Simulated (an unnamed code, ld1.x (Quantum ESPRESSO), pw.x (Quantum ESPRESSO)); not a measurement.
Equation-of-state test of one PAW potential (H (Z = 1))

```json
{
  "Element": "hydrogen (H)",
  "Generator": "ld1.x (Quantum ESPRESSO) 7.5",
  "Type": "PAW",
  "Functional": "PBEsol",
  "Relativity": "scalar-relativistic",
  "Frozen core": "none",
  "Valence charge": "1",
  "Reference configuration": "1s1",
  "Partial waves": "1s (bound): rcut 1.35, rcutus 1.50 bohr; 1s channel at 0.85 Ry: rcut 1.35, rcutus 1.50 bohr; 2p channel at 0.05 Ry: rcut 1.15, rcutus 1.45 bohr; 2p channel at 1.8 Ry: rcut 1.15, rcutus 1.45 bohr",
  "Local potential": "all-electron potential smoothed inside 1.45 bohr (lloc = -2)",
  "Core correction": "none",
  "Augmentation charge": "BESSEL, radius 1.25 bohr"
}
```

Atomic tests: cutoffs needed: 12 Ry and 18 Ry (the cutoffs (Ry, on a coarse ladder) from which the occupation-weighted sum of valence levels, in a spherical-Bessel basis at the reference potential, stays within 10 and 1 mRy of its value at 400 Ry); ghost test: no extra level below or beside the all-electron valence levels (s, p, d, f tested) (spherical-Bessel basis up to 400 Ry, 20 bohr box); lowest eigenvalue of the overlap operator: 0.89 (s channel).

Crystal test: fcc H in pw.x 7.5, no spin, 18³ k-points, Fermi–Dirac smearing 0.01 Ry, cutoffs 40/320 Ry. The lattice is a test structure that the element need not adopt, and mesh and smearing are coarse.

pw.x input:

```
&control
  calculation='scf', prefix='x', pseudo_dir='./', outdir='./tmp', tstress=.true., disk_io='low'
/
&system
  ibrav=0, nat=1, ntyp=1, ecutwfc=40, ecutrho=320, nbnd=7,
  occupations='smearing', smearing='fd', degauss=0.01
/
&electrons
  conv_thr=1e-09, mixing_beta=0.4, electron_maxstep=70
/
ATOMIC_SPECIES
H 1.0 H.UPF
CELL_PARAMETERS angstrom
  0.00000000 1.13405855 1.13405855
  1.13405855 0.00000000 1.13405855
  1.13405855 1.13405855 0.00000000
ATOMIC_POSITIONS crystal
H 0.0000 0.0000 0.0000
K_POINTS automatic
18 18 18 0 0 0
```

```bash
pw.x < H.scf.in > H.scf.out
```

Q: How does the run end?

A: It converges; the pressure is 0.86 GPa against -0.10 GPa from all-electron LAPW.  The log shows:

```
Message from routine setup:
     using ibrav=0 with symmetry is DISCOURAGED, use correct ibrav instead
     lattice parameter (alat)  =       3.0307  a.u.
     unit-cell volume          =      19.6849 (a.u.)^3
     number of electrons       =         1.00
     number of Kohn-Sham states=            7
     kinetic-energy cutoff     =      40.0000  Ry
     charge density cutoff     =     320.0000  Ry
     scf convergence threshold =      1.0E-09
     Exchange-correlation= SLA  PW   PSX  PSC
     number of k points=   195  Fermi-Dirac smearing, width (Ry)=  0.0100
     iteration #  1     ecut=    40.00 Ry     beta= 0.40
     total energy              =      -1.07135224 Ry
     estimated scf accuracy    <       0.00000567 Ry
     iteration #  2     ecut=    40.00 Ry     beta= 0.40
     total energy              =      -1.07125064 Ry
     estimated scf accuracy    <       0.00000202 Ry
     iteration #  3     ecut=    40.00 Ry     beta= 0.40
     total energy              =      -1.07125127 Ry
     estimated scf accuracy    <          2.4E-09 Ry
     iteration #  4     ecut=    40.00 Ry     beta= 0.40
     the Fermi energy is     4.0747 ev
!    total energy              =      -1.07125126 Ry
     estimated scf accuracy    <          4.6E-10 Ry
     smearing contrib. (-TS)   =      -0.00044624 Ry
     convergence has been achieved in   4 iterations
          total   stress  (Ry/bohr**3)                   (kbar)     P=        8.56
```

Cost: one of the runs behind this took 0.43 s (wall time) on one thread of Arm Neoverse V1. The machine was shared with other jobs, which can slow a run.
